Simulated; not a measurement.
Si started at a second open point in α-quartz SiO2, 73 atoms, charge +2

All numbers come from an electronic-structure code (PAW, plane waves, no spin–orbit coupling) at the single k point (¼, ¼, ¼) without its symmetry partners. The atoms were relaxed with PBEsol in a fixed cell; other functionals are single points on those atoms unless said otherwise. The valence top and gap of the host come from its small cell on a dense mesh, with the band extrema sought between the mesh points, lined up by the mean potential, PBEsol gap 5.72 eV, HSE06 gap 7.67 eV. The charge correction uses an assumed dielectric constant of 4.5.

Cell: a = 9.902 Å, b = 9.902 Å, c = 10.886 Å, α = 90.00°, β = 90.00°, γ = 120.00°.

Nearest atoms after relaxation, from the placed atom (for vacancies from the middle of the vacant sites): O at 1.94 Å, O at 1.98 Å, O at 2.03 Å, O at 2.25 Å, Si at 2.77 Å, Si at 2.84 Å, O at 2.90 Å, O at 2.93 Å.

Chemical potentials μ are those of reference phases of the elements at zero temperature by the same functional (the usual solids, diamond for C, grey Sn, and the molecules H2, N2, O2, F2, Cl2, Br2 and S8).

```
functional  E(defect) − E(host) − Σ nμ + q·E_VBM (eV)  monopole (eV)  alignment (eV)  formation energy at E_F = VBM (eV)  moment (μB)            wall time, shared host
    PBEsol                                      -2.93           1.86            0.11                               -0.96  0 (no spin)  82 s on NVIDIA H100 (relaxation)
     HSE06                                      -4.72           1.86            0.13                               -2.73  0 (no spin)               32 s on NVIDIA H100
```

HSE06 one-electron levels near the gap (the ten most localised at most), from the host's valence top, not corrected for the charge's images:

```
level (eV)  spin  filling  atoms sharing it  element of the atom with most weight
      0.00  both     2.00              26.2                                spread
      0.02  both     2.00              25.3                                spread
      0.12  both     2.00              27.2                                spread
      0.15  both     2.00              24.4                                spread
      0.21  both     2.00              27.2                                spread
      0.23  both     2.00              20.9                                     O
      0.27  both     2.00              21.5                                     O
      0.32  both     2.00              15.6                                     O
      1.75  both     2.00               3.4                                    Si
      7.44  both     0.00               3.5                                    Si
```

All elements are taken at their own reference at once; growth conditions shift these energies, within the limits that competing phases set.

One k point and a cell of this size can leave errors of several tenths of an eV in such numbers.
